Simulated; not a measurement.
**Run, Lu$_{2}$SeO$_{2}$**

input.yaml

```yaml
crystal:
  lattice:
    - [1.94119, 3.362236, 0.0]
    - [-1.94119, 3.362236, 0.0]
    - [0.0, 0.0, 6.795596]
  atoms:
    - { symbol: Lu, position: [0.3333, 0.3334, 0.29] }
    - { symbol: Lu, position: [0.6667, 0.6666, 0.71] }
    - { symbol: O, position: [0.3333, 0.3334, 0.62] }
    - { symbol: O, position: [0.6667, 0.6666, 0.38] }
    - { symbol: Se, position: [0.0, 0.0, 0.0] }
  symmetry: { tolerance: 0.0003 }
kpoints:
  mp_grid: { grid: [7, 7, 4], shift: [0, 0, 0] }
  band_path:
    path:
      - [0.0, 0.0, 0.0]
      - [0.4999999, 0.50000003, 0.0]
      - [0.33333326, 0.6666668, 0.0]
      - [0.0, 0.0, 0.0]
      - [0.0, 0.0, 0.5]
      - [0.4999999, 0.50000003, 0.5]
      - [0.33333326, 0.6666668, 0.5]
      - [0.0, 0.0, 0.5]
      - [0.4999999, 0.50000003, 0.5]
      - [0.4999999, 0.50000003, 0.0]
      - [0.33333326, 0.6666668, 0.5]
    npoints: 6
magnetization:
  noncollinear: true
  spin_orbit: true
scf:
  occupations: { method: gaussian, width: 0.0977 }
  lower_state_search: "off"
  max_iter: 200
hamiltonian:
  pseudopotentials: { kind: paw_fr }
  xc: pbe
basis:
  ecutwfc: 420
  fft_grid_basis: typed
output:
  forces: true
  stress: true
  eigenvalues: true
  bader: true
  populations: true
  elf: true
  write_potential: true
  volumetric_format: npy
  dos:
    e_range: [-12, 8]
    de: 0.05
    projected: { site_lists: { Lu: [Lu], O: [O], Se: [Se] } }
    method: { smearing: { sigma: 0.1, scheme: gaussian } }
checkpoint:
  read: saved_state
```

The run starts from an earlier solution of this cell. The state carries no moments; the state need not be the lowest.

Excerpt of what it printed:

```
Magnetization: |M| = 0.0000 μB,  M = (+0.0000, +0.0000, +0.0000) μB
Absolute magnetization: 0.0000 μB (∫|m|)
  site 0: m = (+0.0000, +0.0000, +0.0000) μB, |m| = 0.0000 μB  (R = 0.93 Å)
  site 1: m = (+0.0000, +0.0000, +0.0000) μB, |m| = 0.0000 μB  (R = 0.93 Å)
  site 2: m = (+0.0000, +0.0000, +0.0000) μB, |m| = 0.0000 μB  (R = 0.93 Å)
  site 3: m = (+0.0000, +0.0000, +0.0000) μB, |m| = 0.0000 μB  (R = 0.93 Å)
  site 4: m = (+0.0000, +0.0000, +0.0000) μB, |m| = 0.0000 μB  (R = 1.23 Å)
Free energy (F): -36113.1675 eV
Harris-Foulkes:  -36113.1675 eV  (|F-HF|=9.15e-8)
Internal energy: -36113.1675 eV  (E = F + TS)
E sigma→0 (E₀):  -36113.1675 eV
Fermi energy:    12.9879 eV
--- Per-component energies (eV) ---
  E_band       = -321.0569
  E_kinetic    = 1303.1372
  E_local      = -16351.9922  (includes V_loc(G=0)·N_el)
  E_nonlocal   = 649.8650
  E_hartree    = 7012.6659
  E_xc         = -689.7242
  E_vxc        = -805.3184  (∫ρ·V_xc dr)
  E_paw        = -17007.8274  (= ΣΔE_a)
  E_vpaw       = 857.9009  (= ΣTr[D̂ρ^β])
  E_aug_tail   = 0.0044  (compensation charges beyond the density's cutoff)
  E_ewald      = -11029.2963
  E_smearing   =  0.0000  (= −TS)
--- Forces (eV/Å), atoms counted from 1 ---
  atom   1  Lu     0.0000     0.0000     0.6781
  atom   2  Lu     0.0000     0.0000    -0.6781
  atom   3  O      0.0000     0.0000     0.4230
  atom   4  O      0.0000     0.0000    -0.4230
  atom   5  Se     0.0000     0.0000     0.0000
--- Stress (GPa, compression-positive) ---
       -8.0908       0.0000       0.0000
        0.0000      -8.0908       0.0000
        0.0000       0.0000      -5.9736
  P = ⅓ Tr σ = -7.3851 GPa (-73.851 kbar)
--- Löwdin populations: 5 sites ---
  site symbol       q [e]
     0     Lu     24.0545
     1     Lu     24.0545
     2      O      6.6646
     3      O      6.6646
     4     Se     16.4259
  spilling = 0.0017 (of n_electrons = 78.0000)
--- Bader charges: 5 sites ---
  site symbol  charge [e]  shift [e]  m_x [muB]  m_y [muB]  m_z [muB]
     0     Lu      2.0610     0.0006     0.0000     0.0000     0.0000
     1     Lu      2.0610     0.0006     0.0000     0.0000     0.0000
     2      O     -1.3984     0.0006     0.0000     0.0000     0.0000
     3      O     -1.3984     0.0006     0.0000     0.0000     0.0000
     4     Se     -1.3253     0.0000     0.0000     0.0000     0.0000
```

Absolute energies hang on the potentials; compare differences alone.

Origin: a known structure type with other elements, at an estimated volume, so it need not be a known compound.

The run behind this (5 atoms in its input) took 1.7 min (wall time) on 2 threads (processor not recorded). The program was a development build.
